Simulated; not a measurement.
(110) slab of zincblende GaAs, 18.0 Å thick as cut, bare faces

PAW, plane waves, no spin–orbit coupling unless named; atoms relaxed with PBEsol, the curve by HSE06. The curve holds the local part of the PAW potentials, so its shape inside matter depends on the files.

```
Ga As
1.0
     2.83000   -2.83000    0.00000
     0.00000    0.00000    5.66000
   -21.92739  -21.92739    0.00000
Ga As
10 10
Direct
  0.00059 0.01471 0.72844
  0.99988 0.00900 0.46800
  0.99861 0.93694 0.22463
  0.00024 0.01002 0.59725
  0.99943 0.00944 0.33946
  0.50019 0.50939 0.66031
  0.49969 0.51006 0.40251
  0.50027 0.43685 0.77514
  0.49993 0.50897 0.53177
  0.49989 0.51476 0.27132
  0.00020 0.25770 0.66211
  0.99967 0.26026 0.40362
  0.00030 0.22857 0.79785
  0.99996 0.25926 0.53247
  0.99980 0.26390 0.27477
  0.50024 0.76024 0.59615
  0.49944 0.75774 0.33765
  0.50056 0.76383 0.72500
  0.49986 0.75926 0.46730
  0.49873 0.72869 0.20192
```

Planar mean of the electrostatic potential energy along the normal, from the vacuum level:

```json
{"z (Å)": "0.00", "v (eV)": "0.00"}
{"z (Å)": "0.29", "v (eV)": "0.00"}
{"z (Å)": "0.72", "v (eV)": "0.00"}
{"z (Å)": "1.00", "v (eV)": "0.00"}
{"z (Å)": "1.29", "v (eV)": "0.00"}
{"z (Å)": "1.72", "v (eV)": "0.00"}
{"z (Å)": "2.01", "v (eV)": "0.00"}
{"z (Å)": "2.30", "v (eV)": "0.00"}
{"z (Å)": "2.73", "v (eV)": "0.00"}
{"z (Å)": "3.01", "v (eV)": "0.00"}
{"z (Å)": "3.30", "v (eV)": "-0.01"}
{"z (Å)": "3.73", "v (eV)": "-0.02"}
{"z (Å)": "4.02", "v (eV)": "-0.04"}
{"z (Å)": "4.31", "v (eV)": "-0.10"}
{"z (Å)": "4.74", "v (eV)": "-0.34"}
{"z (Å)": "5.02", "v (eV)": "-0.76"}
{"z (Å)": "5.31", "v (eV)": "-1.72"}
{"z (Å)": "5.74", "v (eV)": "-3.95"}
{"z (Å)": "6.03", "v (eV)": "-4.60"}
{"z (Å)": "6.32", "v (eV)": "-5.81"}
{"z (Å)": "6.75", "v (eV)": "-7.66"}
{"z (Å)": "7.03", "v (eV)": "-7.31"}
{"z (Å)": "7.32", "v (eV)": "-6.46"}
{"z (Å)": "7.75", "v (eV)": "-7.57"}
{"z (Å)": "8.04", "v (eV)": "-8.35"}
{"z (Å)": "8.33", "v (eV)": "-8.10"}
{"z (Å)": "8.76", "v (eV)": "-7.59"}
{"z (Å)": "9.04", "v (eV)": "-6.90"}
{"z (Å)": "9.33", "v (eV)": "-5.21"}
{"z (Å)": "9.76", "v (eV)": "-5.96"}
{"z (Å)": "10.05", "v (eV)": "-7.29"}
{"z (Å)": "10.34", "v (eV)": "-7.51"}
{"z (Å)": "10.77", "v (eV)": "-7.70"}
{"z (Å)": "11.05", "v (eV)": "-7.15"}
{"z (Å)": "11.34", "v (eV)": "-5.37"}
{"z (Å)": "11.77", "v (eV)": "-6.15"}
{"z (Å)": "12.06", "v (eV)": "-7.54"}
{"z (Å)": "12.35", "v (eV)": "-7.66"}
{"z (Å)": "12.78", "v (eV)": "-7.58"}
{"z (Å)": "13.06", "v (eV)": "-7.02"}
{"z (Å)": "13.35", "v (eV)": "-5.32"}
{"z (Å)": "13.78", "v (eV)": "-6.16"}
{"z (Å)": "14.07", "v (eV)": "-7.45"}
{"z (Å)": "14.36", "v (eV)": "-7.59"}
{"z (Å)": "14.79", "v (eV)": "-7.67"}
{"z (Å)": "15.07", "v (eV)": "-7.06"}
{"z (Å)": "15.51", "v (eV)": "-4.87"}
{"z (Å)": "15.79", "v (eV)": "-6.26"}
{"z (Å)": "16.08", "v (eV)": "-7.55"}
{"z (Å)": "16.51", "v (eV)": "-7.58"}
{"z (Å)": "16.80", "v (eV)": "-7.59"}
{"z (Å)": "17.08", "v (eV)": "-6.95"}
{"z (Å)": "17.51", "v (eV)": "-4.87"}
{"z (Å)": "17.80", "v (eV)": "-6.28"}
{"z (Å)": "18.09", "v (eV)": "-7.46"}
{"z (Å)": "18.52", "v (eV)": "-7.59"}
{"z (Å)": "18.81", "v (eV)": "-7.69"}
{"z (Å)": "19.09", "v (eV)": "-6.98"}
{"z (Å)": "19.52", "v (eV)": "-4.86"}
{"z (Å)": "19.81", "v (eV)": "-6.37"}
{"z (Å)": "20.10", "v (eV)": "-7.61"}
{"z (Å)": "20.53", "v (eV)": "-7.54"}
{"z (Å)": "20.82", "v (eV)": "-7.47"}
{"z (Å)": "21.10", "v (eV)": "-6.76"}
{"z (Å)": "21.53", "v (eV)": "-4.75"}
{"z (Å)": "21.82", "v (eV)": "-6.14"}
{"z (Å)": "22.11", "v (eV)": "-7.39"}
{"z (Å)": "22.54", "v (eV)": "-7.88"}
{"z (Å)": "22.83", "v (eV)": "-8.32"}
{"z (Å)": "23.11", "v (eV)": "-8.07"}
{"z (Å)": "23.54", "v (eV)": "-6.48"}
{"z (Å)": "23.83", "v (eV)": "-6.81"}
{"z (Å)": "24.12", "v (eV)": "-7.69"}
{"z (Å)": "24.55", "v (eV)": "-6.53"}
{"z (Å)": "24.84", "v (eV)": "-5.08"}
{"z (Å)": "25.12", "v (eV)": "-4.28"}
{"z (Å)": "25.55", "v (eV)": "-2.51"}
{"z (Å)": "25.84", "v (eV)": "-1.10"}
{"z (Å)": "26.13", "v (eV)": "-0.50"}
{"z (Å)": "26.56", "v (eV)": "-0.15"}
{"z (Å)": "26.85", "v (eV)": "-0.07"}
{"z (Å)": "27.13", "v (eV)": "-0.03"}
{"z (Å)": "27.56", "v (eV)": "-0.01"}
{"z (Å)": "27.85", "v (eV)": "0.00"}
{"z (Å)": "28.14", "v (eV)": "0.00"}
{"z (Å)": "28.57", "v (eV)": "0.00"}
{"z (Å)": "28.86", "v (eV)": "0.00"}
{"z (Å)": "29.14", "v (eV)": "0.00"}
{"z (Å)": "29.57", "v (eV)": "0.00"}
{"z (Å)": "29.86", "v (eV)": "0.00"}
{"z (Å)": "30.15", "v (eV)": "0.00"}
{"z (Å)": "30.58", "v (eV)": "0.00"}
{"z (Å)": "30.87", "v (eV)": "0.00"}
```

Q: How far below the vacuum level do the top filled and the lowest empty level lie, by each functional?

A: PBEsol: 4.89 and 4.09 eV (gap 0.80 eV, a 6×4×1 mesh); HSE06: 5.32 and 3.84 eV (gap 1.48 eV, a 4×3×1 mesh). Either level can be a surface state and not a band edge of the crystal.

On both faces the outermost As atoms stand further out than the neighbouring Ga atoms, the familiar buckling of this cleavage surface. The Ga dangling bond empties into the lower-lying one on As. Threefold Ga then flattens towards sp² bonding, while As becomes more pyramidal and keeps an s-rich lone pair. This lets the surface remove its partly filled dangling bonds without changing its stoichiometry. The potential returns to the same flat level on either side, as expected for two equivalent nonpolar faces; their individual surface dipoles cancel across the slab but need not vanish.

HSE06 widens the gap from 0.80 to 1.48 eV by lowering the filled level and raising the empty one, with the larger shift on the filled side. The ionisation energy therefore increases while the electron affinity falls, so a rigid shift of the PBEsol levels would not reproduce the change. The closeness of the HSE06 gap to that of bulk GaAs is no clean test of the functional, because confinement in so thin a slab probably widens the gap.

Wall time of the runs: PBEsol single point (2 atoms), 2.3 s on 7 threads; PBEsol relaxation (20 atoms), 12 s on one NVIDIA GB300 GPU, with 8 threads; HSE06 single point (2 runs, 2 to 20 atoms), 36 s to 5.5 min each on 7 to 8 threads, plus one NVIDIA GB300 GPU for one of the runs. They ran on 7 to 8 threads of Arm Neoverse V2, plus one NVIDIA GB300 GPU for 2 of the runs. This isn't a like-for-like benchmark. The hosts were shared with other jobs. The program was a development build.
